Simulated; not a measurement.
A trial structure of Ta5AlB2 was built thus: random cell by space group and Wyckoff sites (P4mm, No. 99). The dimensions are guesses.

```cif
data_structure
_symmetry_space_group_name_H-M 'P4mm'
_symmetry_Int_Tables_number 99
_cell_length_a 5.4502
_cell_length_b 5.4502
_cell_length_c 4.6102
_cell_angle_alpha 90.000
_cell_angle_beta 90.000
_cell_angle_gamma 90.000
_cell_volume 136.95
loop_
_atom_site_label
_atom_site_type_symbol
_atom_site_symmetry_multiplicity
_atom_site_Wyckoff_symbol
_atom_site_fract_x
_atom_site_fract_y
_atom_site_fract_z
_atom_site_occupancy
Ta1 Ta 4 d 0.21912 0.21912 0.78737 1
Ta2 Ta 1 a 0.00000 0.00000 0.11878 1
Al1 Al 1 b 0.50000 0.50000 0.59571 1
B1 B 2 c 0.50000 0.00000 0.24564 1
```

Method: DFT PBE, scalar-relativistic, plane waves, PAW. Cutoff 420 eV, Gaussian smearing, Γ-centred meshes. Cell and atoms relax first on a coarse mesh, the cell is then made exact in the group found at 0.06 to 0.08 Å, and last on a converged mesh; the steps can't lower the symmetry of their start. No spin polarisation.

A guess keeps its type if space group and coordination stay and the shape of the cell changes little (axis ratios within about 15 %, angles within 6°); the volume may change.

Task: Does it keep its structure type, or change into something else?

Result: It doesn't keep its type. The symmetry goes from P4mm (No. 99) to P4/mmm (No. 123). The volume per atom shrinks by 13.0 %, from 17.1 to 14.9 Å³. The shortest distance goes from 2.28 Å (Ta–Ta) to 2.68 Å (Ta–Al). Counting neighbours within 15 % of an atom's shortest distance, the start has Al 4, B 12, Ta 4 and the end Al 12, B 12, Ta 12. In detail, at the end Ta on a site of symmetry m2m has 2 Al at 2.68 Å, 4 B at 2.71 Å, 6 Ta at 2.74–2.95 Å and 2 Ta at 3.53 Å; around Al lie 8 Ta at 2.68 Å and 4 B at 2.90 Å; B has 8 Ta at 2.71 Å, 2 Al at 2.90 Å and 2 Ta at 2.90 Å; 1 more site not described.

```
Ta Al B
1.0
     5.80683    0.00000    0.00000
     0.00000    5.80683    0.00000
     0.00000    0.00000    3.53420
Ta Al B
5 1 2
Direct
  0.25421 0.25421 0.50000
  0.74579 0.74579 0.50000
  0.74579 0.25421 0.50000
  0.25421 0.74579 0.50000
  0.00000 0.00000 0.00000
  0.50000 0.50000 0.00000
  0.50000 0.00000 0.00000
  0.00000 0.50000 0.00000
```

The zero of energy is the elements' standard structures at the same level; no fitted shifts are applied.

Task: At what energy does it end?

Result: +0.25 eV/atom. A positive value: parting into the elements would lower its energy.

The last run used a 6×6×10 mesh (in the run's order of axes) for its 8-atom cell and Gaussian smearing of 0.10 eV. These runs have no spin–orbit coupling, which can matter for Ta. A structure relaxed within its symmetry needn't be a true minimum. Another cell of the same search, in I4/mmm, lies 275 meV/atom lower, so this cell isn't the stable form at this level.

Run times: 3 of the runs behind this (PBE cell relaxation; inputs of 8 atoms) needed 36 s to 1.7 min of wall time each, on one thread of Intel Xeon 6975P-C (Granite Rapids). Launch command: `dft run input.yaml --threads 1 --pin off --max-ram 2560MiB --backend cpu --events-out ev --progress --plain --runs-dir out`. The hosts were shared, and the program was a development build.
